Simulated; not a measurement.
Level of theory: DFT PBE, scalar-relativistic, plane waves, PAW. Settings: cutoff 420 eV, Γ-centred meshes spaced at most about 0.3 Å⁻¹, and about 0.25 Å⁻¹ or finer for metals (2π included), Gaussian smearing. No spin polarisation in the final relaxations.

Temperature and zero-point effects are left out.

Two forms of GeCl3 were relaxed alike.

A.

```yaml
crystal:
  lattice:
    - [5.40422, 0.00000, 0.00000]
    - [0.00000, 5.40422, 0.00000]
    - [0.00000, 0.00000, 3.53115]
  atoms:
    - { symbol: Ge, position: [0.50000, 0.50000, 0.00000] }
    - { symbol: Cl, position: [0.00000, 0.50000, 0.00000] }
    - { symbol: Cl, position: [0.50000, 0.00000, 0.00000] }
    - { symbol: Cl, position: [0.00000, 0.00000, 0.00000] }
```

B.

```yaml
crystal:
  lattice:
    - [4.41372, 0.00000, 0.00000]
    - [0.00000, 4.41372, 0.00000]
    - [0.00000, 0.00000, 4.41372]
  atoms:
    - { symbol: Ge, position: [0.00000, 0.00000, 0.00000] }
    - { symbol: Cl, position: [0.00000, 0.50000, 0.50000] }
    - { symbol: Cl, position: [0.50000, 0.00000, 0.50000] }
    - { symbol: Cl, position: [0.50000, 0.50000, 0.00000] }
```

**Question.** Which form is favoured at zero pressure, and by what margin per atom?

**Answer.** A is lower, by 58 meV/atom. A has space group P4/mmm (No. 123), 25.8 Å³/atom and no gap on its mesh; B has space group Pm-3m (No. 221), 21.5 Å³/atom and no gap. Counting Cl atoms around Ge (those within 1.25 times the shortest such distance or 1.15 times the sum of covalent radii; the shortest distance is added where it is long for a bond), A has Ge 4 from 2.7 Å and B has Ge 12 from 3.1 Å. In A, Ge has 4 Cl at 2.70 Å; around Cl on a site of symmetry mmm lie 2 Cl at 2.70 Å and 2 Ge at 2.70 Å; Cl on a site of symmetry 4/mmm is surrounded by 4 Cl at 2.70 Å. In B, Ge is surrounded by 12 Cl at 3.12 Å (long contacts); Cl is surrounded by 4 Ge at 3.12 Å and 8 Cl at 3.12 Å (long contacts). Both come from invented guesses. A third cell relaxed alike, in Pm-3m, lies 0.60 eV/atom below the lower of the two.

No dispersion correction is applied, so the spacing and binding between layers, chains or molecules are poorly described (P4/mmm), and this can change margins and order among such cells. In P4/mmm, Pm-3m an odd number of electrons in the primitive cell allows no gap without spin; a larger cell or a magnetic state could open one. A magnetic state wasn't ruled out in cells without spin, among them P4/mmm, Pm-3m. Cells relaxed within their symmetry can be saddle points.

Cost: 3 of the runs behind this (PBE cell relaxation; inputs of 4 atoms) took 14 to 72 s of wall time each, on one thread of Arm Neoverse V2. Launch command: `dft run input.yaml --threads 1 --pin off --max-ram 2560MiB --backend cpu --events-out ev --progress --plain --runs-dir out`. The hosts were shared, and the program was a development build.
